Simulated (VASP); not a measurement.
GeBr4:

```
Ge Br
1.0
    -3.34000    3.34000    3.34000
     3.34000   -3.34000    3.34000
     3.34000    3.34000   -3.34000
Ge Br
1 4
Cartesian
  0.0000 0.0000 0.0000
  2.0307 -2.0307 2.0307
  -2.0307 2.0307 2.0307
  2.0307 2.0307 -2.0307
  1.3093 1.3093 1.3093
```

The cell was built by a generator and needn't be a form met in nature.

```yaml
Program: VASP 6.6.1
Task: relaxation of cell and atoms
Functional: PBE
Potentials_or_basis: VASP PAW PBE potentials, release 64 (Ge_d, Br)
Cutoff: 520 eV
k_mesh: 3 × 3 × 3
Occupations: gaussian, width 0.15 eV
Spin: no spin polarisation
```

At the start: pressure 5.0 GPa; volume 29.81 Å³/atom.

Q: Where does the relaxation end?

A: Over 10 steps the energy falls by 180.9 meV/atom and the volume is 53.03 Å³/atom (+77.9 %); space group I-43m (No. 217, to 0.05 Å).

The path:
| step | energy change (eV) | largest force (eV/Å) | pressure (GPa) | volume (Å³) |
| --- | --- | --- | --- | --- |
| 1 | 0.0000 | 0.1487 | 5.02 | 149.04 |
| 2 | -0.3324 | 1.0259 | 0.09 | 170.13 |
| 3 | -0.3332 | 1.0005 | 0.31 | 169.66 |
| 4 | -0.4982 | 0.8683 | -0.35 | 177.88 |
| 5 | -0.7606 | 0.5048 | -0.43 | 198.98 |
| 6 | -0.8679 | 0.5055 | 0.98 | 246.07 |
| 7 | -0.8346 | 0.6175 | -0.80 | 291.07 |
| 8 | -0.9037 | 0.0796 | 0.32 | 261.04 |
| 9 | -0.8992 | 0.1720 | -0.46 | 270.97 |
| 10 | -0.9044 | 0.0334 | -0.14 | 265.13 |

Final structure:
```cif
data_structure
_symmetry_space_group_name_H-M 'P 1'
_symmetry_Int_Tables_number 1
_cell_length_a 7.0096
_cell_length_b 7.0096
_cell_length_c 7.0096
_cell_angle_alpha 109.471
_cell_angle_beta 109.471
_cell_angle_gamma 109.471
_cell_volume 265.13
loop_
_atom_site_label
_atom_site_type_symbol
_atom_site_fract_x
_atom_site_fract_y
_atom_site_fract_z
_atom_site_occupancy
Ge1 Ge 0.00000 0.00000 0.00000 1
Br1 Br 0.00000 0.67076 0.00000 1
Br2 Br 0.67076 0.00000 0.00000 1
Br3 Br 0.00000 0.00000 0.67076 1
Br4 Br 0.32924 0.32924 0.32924 1
```

Caveat: the k mesh is coarse (spacing up to 0.44 Å⁻¹), so the values aren't converged; the volume moved by over 15 % at a fixed basis, so the end points are rough.

The PBE cell relaxation behind this (5 atoms in its input) needed 63 s of wall time on one MPI rank of Intel Xeon Platinum 8488C (Sapphire Rapids). Launch command: `mpirun -np 1 vasp_std > vasp.out`. The host was shared with other jobs.
